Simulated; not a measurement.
## Be3ZnSe4: which arrangement of Be and Zn?

The calculation used DFT PBE, scalar-relativistic, plane waves, PAW. All cells share a 420 eV cutoff and Γ-centred k meshes spaced about 0.3 Å⁻¹ or finer (0.25 for metals, 2π included). No spin polarisation.

All energies are static (0 K, no zero-point motion). Each row is a relaxed arrangement of Be and Zn on shared sites of the zinc blende type. The column n gives the unlike atoms among the 12 nearest shared sites, averaged over those sites; energies count from the lowest row.

```
row      space group    source  atoms  n (of 12)  V (Å³/atom)  gap on mesh (eV)  ΔE (meV/atom)
  1  P-4m2 (No. 115)  invented      8       4.00        18.80              2.60            6.1
  2    Amm2 (No. 38)  invented      8       5.00        18.86              2.47              ?
  3  P-43m (No. 215)  invented      8       6.00        18.81              2.75           10.7
  4  I-42m (No. 121)  invented      8       6.00        18.76              2.74            0.0
```

The cell of row 2:

```cif
data_structure
_symmetry_space_group_name_H-M 'Amm2'
_symmetry_Int_Tables_number 38
_cell_length_a 3.7552
_cell_length_b 7.5281
_cell_length_c 10.6758
_cell_angle_alpha 90.000
_cell_angle_beta 90.000
_cell_angle_gamma 90.000
_cell_volume 301.80
loop_
_atom_site_label
_atom_site_type_symbol
_atom_site_symmetry_multiplicity
_atom_site_Wyckoff_symbol
_atom_site_fract_x
_atom_site_fract_y
_atom_site_fract_z
_atom_site_occupancy
Be1 Be 4 d 0.00000 0.25072 0.12525 1
Be2 Be 2 b 0.50000 0.50000 0.37473 1
Zn1 Zn 2 b 0.50000 0.50000 0.87340 1
Se1 Se 2 a 0.00000 0.50000 0.50006 1
Se2 Se 4 e 0.50000 0.73702 0.24362 1
Se3 Se 2 a 0.00000 0.50000 0.01409 1
```

Question: Estimate the missing energy, and say where the row ranks.

Answer: 16.6 meV/atom, above row 3, the highest. The count n alone doesn't order these rows. Rows 3 and 4 share n and still differ by 10.7 meV/atom, so farther pairs, strain or a change of electronic state count too. Row 2: Be on a site of symmetry m is surrounded by 4 Se at 2.22–2.31 Å; Be on a site of symmetry mm2 has 4 Se at 2.27–2.31 Å; Zn has 4 Se at 2.40–2.42 Å; Se on a site of symmetry mm2 is surrounded by 4 Be at 2.31 Å; 2 more sites not described.

Kohn–Sham gaps at this level usually fall short of measured ones. Only small cells were tried; in real samples the shared sites are often disordered. Some candidate types were left out of the draw beforehand, so a known form may be missing.

Time and hardware: 10 of the runs behind this (PBE cell relaxation; inputs of 8 to 16 atoms) took 6.8 s to 2 min of wall time each (median 18 s), on 1 to 4 threads of Intel Xeon 6975P-C (Granite Rapids) or Intel Xeon at 2.3 GHz. Launch command of the longest: `dft run input.yaml --threads 4 --pin off --max-ram 9216MiB --backend cpu --events-out ev --progress --plain --runs-dir out`. The hosts were shared, and the program was a development build.
